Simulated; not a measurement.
These are results of an electronic-structure code, DFT PBE, scalar-relativistic, plane waves, PAW, and for the lanthanide a 4f-in-core norm-conserving potential, not measurements. Settings: cutoff 690 eV, Γ-centred meshes spaced at most about 0.3 Å⁻¹, and about 0.25 Å⁻¹ or finer for metals (2π included), Gaussian smearing. Spin is collinear in cells that carry moments; the others ran without spin or lost their moments.

All energies are static (0 K, no zero-point motion).

Two forms of HoNbTe₃ were relaxed alike.

A. (parallel moments up to 0.2 μB)

```xyz
5
Lattice="5.4172 0.0000 0.0000 0.0000 5.4172 0.0000 0.0000 0.0000 5.4172" Properties=species:S:1:pos:R:3 pbc="T T T"
Ho    2.7086    2.7086    2.7086
Nb    0.0000    0.0000    0.0000
Te    0.0000    2.7086    0.0000
Te    0.0000    0.0000    2.7086
Te    2.7086    0.0000    0.0000
```

B. (no moments)

```xyz
10
Lattice="7.7432 0.0000 0.0000 -3.8716 6.7058 0.0000 0.0000 0.0000 5.4989" Properties=species:S:1:pos:R:3 pbc="T T T"
Ho    0.0000    4.4706    4.1241
Ho    3.8716    2.2353    1.3747
Nb    0.0000    0.0000    0.0000
Nb    0.0000    0.0000    2.7494
Te    0.0000    2.4974    1.3747
Te    5.5804    1.2487    4.1241
Te    1.7088    5.4571    1.3747
Te    3.8716    4.2085    4.1241
Te   -1.7088    5.4571    1.3747
Te    2.1628    1.2487    4.1241
```

**Question.** Which form is favoured at zero pressure, and by what margin per atom?

**Answer.** B is lower, by 0.33 eV/atom. A has the cubic perovskite type, space group Pm-3m (No. 221), 31.8 Å³/atom and no gap on its mesh; B has space group P6_3/mmc (No. 194), 28.6 Å³/atom and no gap. Counting Te atoms around Ho and Nb (those within 1.25 times the shortest such distance or 1.15 times the sum of covalent radii, 1.27 where that leaves under three; a plus sign parts nearer from farther groups), A has Ho 12, Nb 6 and B has Ho 6+6, Nb 6. Their magnetic states differ too. The denser one is the lower, and pressure would at first widen the difference. Both come from invented guesses.

Spin–orbit coupling, which can matter for Te, is left out. Another magnetic order may lie lower. Cells relaxed within their symmetry can be saddle points.

The lanthanide is trivalent by construction, without f bands, f moments or other valences.
